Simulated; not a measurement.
An ordered 8-atom cell of La3ScN4 on the wurtzite lattice (Pm): a relaxation of cell and atoms (r2SCAN). It starts from the PBE minimum.

```yaml
crystal:
  lattice:
    - [5.7642255334, 0.0, 0.0119549384]
    - [0.0, 3.9716399143, 0.0]
    - [0.0126800739, 0.0, 6.9704728113]
  atoms:
    - { symbol: Sc, position: [0.0103128053, 0.0, 0.6619276552] }
    - { symbol: La, position: [0.0191519875, 0.5, 0.1657573295] }
    - { symbol: La, position: [0.5287225897, 0.5, 0.825819969] }
    - { symbol: La, position: [0.5204548796, 0.0, 0.3474984469] }
    - { symbol: "N", position: [0.6503812881, 0.0, 0.6691988235] }
    - { symbol: "N", position: [0.5971620795, 0.5, 0.1674387575] }
    - { symbol: "N", position: [0.0902307376, 0.5, 0.803613673] }
    - { symbol: "N", position: [0.0835836328, 0.0, 0.3587453454] }
kpoints:
  mp_grid: { grid: [4, 6, 4] }
hamiltonian:
  xc: r2scan
scf:
  occupations: { method: fermi_dirac, width: 0.02 }
relax:
  f_tol: 0.005
  cell: {}
```

The trajectory has 7 recorded frames, each with positions in Å and forces in eV/Å. Some frames, the last among them, repeat a geometry solved again on a basis re-selected at its cell; pressure is positive in compression.

Step 1: energy 0.0 meV/atom from step 1, largest force component 0.061 eV/Å, pressure -0.63 GPa
```xyz
8
Lattice="5.7642 0.0000 0.0120 0.0000 3.9716 0.0000 0.0127 0.0000 6.9705" Properties=species:S:1:pos:R:3:forces:R:3 pbc="T T T"
Sc    0.0678    0.0000    4.6141   -0.0614    0.0000   -0.0234
La    0.1125    1.9858    1.1556    0.0201    0.0000    0.0160
La    3.0581    1.9858    5.7627    0.0294    0.0000   -0.0099
La    3.0044    0.0000    2.4285    0.0298    0.0000    0.0106
N     3.7574    0.0000    4.6724    0.0536    0.0000    0.0024
N     3.4443    1.9858    1.1743   -0.0246    0.0000    0.0000
N     0.5303    1.9858    5.6026   -0.0246    0.0000   -0.0482
N     0.4863    0.0000    2.5016   -0.0223    0.0000    0.0524
```

Step 2: energy -0.2 meV/atom from step 1, largest force component 0.073 eV/Å, pressure +0.72 GPa
```xyz
8
Lattice="5.7131 0.0000 0.0115 0.0000 3.9600 0.0000 0.0121 0.0000 6.9596" Properties=species:S:1:pos:R:3:forces:R:3 pbc="T T T"
Sc    0.0664    0.0000    4.6055    0.0330    0.0000    0.0157
La    0.1262    1.9800    1.1526   -0.0136    0.0000   -0.0152
La    3.0337    1.9800    5.7563    0.0207    0.0000   -0.0266
La    2.9870    0.0000    2.4255    0.0246    0.0000    0.0232
N     3.7130    0.0000    4.6672    0.0730    0.0000   -0.0140
N     3.4092    1.9800    1.1715   -0.0065    0.0000    0.0097
N     0.5173    1.9800    5.5895   -0.0586    0.0000   -0.0314
N     0.4783    0.0000    2.4992   -0.0716    0.0000    0.0386
```

Step 3: energy -0.5 meV/atom from step 1, largest force component 0.056 eV/Å, pressure +0.11 GPa
```xyz
8
Lattice="5.7275 0.0000 0.0107 0.0000 3.9650 0.0000 0.0111 0.0000 6.9711" Properties=species:S:1:pos:R:3:forces:R:3 pbc="T T T"
Sc    0.0734    0.0000    4.6141   -0.0556    0.0000   -0.0038
La    0.1162    1.9825    1.1545    0.0418    0.0000    0.0030
La    3.0447    1.9825    5.7620    0.0143    0.0000    0.0011
La    2.9901    0.0000    2.4316    0.0280    0.0000   -0.0010
N     3.7336    0.0000    4.6725    0.0103    0.0000    0.0042
N     3.4120    1.9825    1.1729   -0.0071    0.0000    0.0048
N     0.5198    1.9825    5.5993   -0.0087    0.0000   -0.0195
N     0.4736    0.0000    2.5043   -0.0231    0.0000    0.0111
```

Step 4: energy -0.5 meV/atom from step 1, largest force component 0.055 eV/Å, pressure -0.02 GPa
```xyz
8
Lattice="5.6868 0.0000 0.0087 0.0000 3.9750 0.0000 0.0085 0.0000 7.0018" Properties=species:S:1:pos:R:3:forces:R:3 pbc="T T T"
Sc    0.0711    0.0000    4.6315   -0.0057    0.0000    0.0015
La    0.1346    1.9875    1.1597    0.0064    0.0000   -0.0050
La    3.0362    1.9875    5.7899   -0.0548    0.0000   -0.0120
La    2.9876    0.0000    2.4418   -0.0198    0.0000    0.0158
N     3.6894    0.0000    4.6930    0.0429    0.0000   -0.0130
N     3.3896    1.9875    1.1807   -0.0054    0.0000    0.0001
N     0.4999    1.9875    5.6172    0.0104    0.0000    0.0066
N     0.4428    0.0000    2.5151    0.0264    0.0000    0.0062
```

Step 5: energy -0.6 meV/atom from step 1, largest force component 0.012 eV/Å, pressure -0.01 GPa
```xyz
8
Lattice="5.6948 0.0000 0.0112 0.0000 3.9719 0.0000 0.0116 0.0000 6.9985" Properties=species:S:1:pos:R:3:forces:R:3 pbc="T T T"
Sc    0.0728    0.0000    4.6305   -0.0070    0.0000   -0.0025
La    0.1315    1.9859    1.1585   -0.0029    0.0000    0.0037
La    3.0353    1.9859    5.7863    0.0031    0.0000    0.0121
La    2.9880    0.0000    2.4433   -0.0020    0.0000   -0.0101
N     3.7024    0.0000    4.6912    0.0082    0.0000    0.0035
N     3.3913    1.9859    1.1794    0.0017    0.0000   -0.0038
N     0.5063    1.9859    5.6179    0.0027    0.0000   -0.0022
N     0.4559    0.0000    2.5152   -0.0040    0.0000   -0.0007
```

Step 6: energy -0.6 meV/atom from step 1, largest force component 0.003 eV/Å, pressure 0.00 GPa
```xyz
8
Lattice="5.6978 0.0000 0.0116 0.0000 3.9720 0.0000 0.0120 0.0000 6.9954" Properties=species:S:1:pos:R:3:forces:R:3 pbc="T T T"
Sc    0.0724    0.0000    4.6282    0.0032    0.0000    0.0020
La    0.1304    1.9860    1.1585    0.0009    0.0000   -0.0019
La    3.0370    1.9860    5.7845   -0.0007    0.0000    0.0009
La    2.9884    0.0000    2.4419   -0.0003    0.0000    0.0008
N     3.7058    0.0000    4.6898   -0.0021    0.0000   -0.0016
N     3.3938    1.9860    1.1793   -0.0011    0.0000    0.0009
N     0.5082    1.9860    5.6147    0.0005    0.0000    0.0011
N     0.4564    0.0000    2.5136   -0.0005    0.0000   -0.0021
```

Step 7: energy -0.5 meV/atom from step 1, largest force component 0.003 eV/Å, pressure 0.00 GPa
```xyz
8
Lattice="5.6978 0.0000 0.0116 0.0000 3.9720 0.0000 0.0120 0.0000 6.9954" Properties=species:S:1:pos:R:3:forces:R:3 pbc="T T T"
Sc    0.0724    0.0000    4.6282    0.0032    0.0000    0.0019
La    0.1304    1.9860    1.1585    0.0009    0.0000   -0.0019
La    3.0370    1.9860    5.7845   -0.0007    0.0000    0.0009
La    2.9884    0.0000    2.4419   -0.0003    0.0000    0.0008
N     3.7058    0.0000    4.6898   -0.0021    0.0000   -0.0016
N     3.3938    1.9860    1.1793   -0.0011    0.0000    0.0009
N     0.5082    1.9860    5.6147    0.0005    0.0000    0.0011
N     0.4564    0.0000    2.5136   -0.0005    0.0000   -0.0021
```

In 6 steps the volume changed by -0.8 %; between the first SCF and the last, each on a basis chosen for its cell, the energy fell by 0.5 meV an atom. At the end: it is monoclinic, Pm (No. 6); conventional cell a = 5.698 Å, b = 3.972 Å, c = 6.995 Å, β = 90.2°, 19.79 Å³ an atom. Sc has 4 N at 2.06–2.26 Å; La has 4 N at 2.43–2.57 Å; La has 4 N at 2.36–2.53 Å; N has 1 Sc at 2.06 Å and 3 La at 2.36 Å; N has 4 La at 2.39–2.43 Å; N has 2 Sc at 2.26 Å and 2 La at 2.53–2.57 Å; N has 1 Sc at 2.15 Å and 3 La at 2.43–2.53 Å.

Command: `dft run input.yaml --threads 4 --pin off --max-ram 6451MiB --backend cpu --events-out ev --progress --plain --runs-dir out`. Wall time 30 s on 4 threads of AMD EPYC 9R45 96-Core Processor (Zen 5) (shared host); peak host memory 0.94 GiB.

Simulation only: spin-unpolarised, and no claim that this is the phase found in nature.
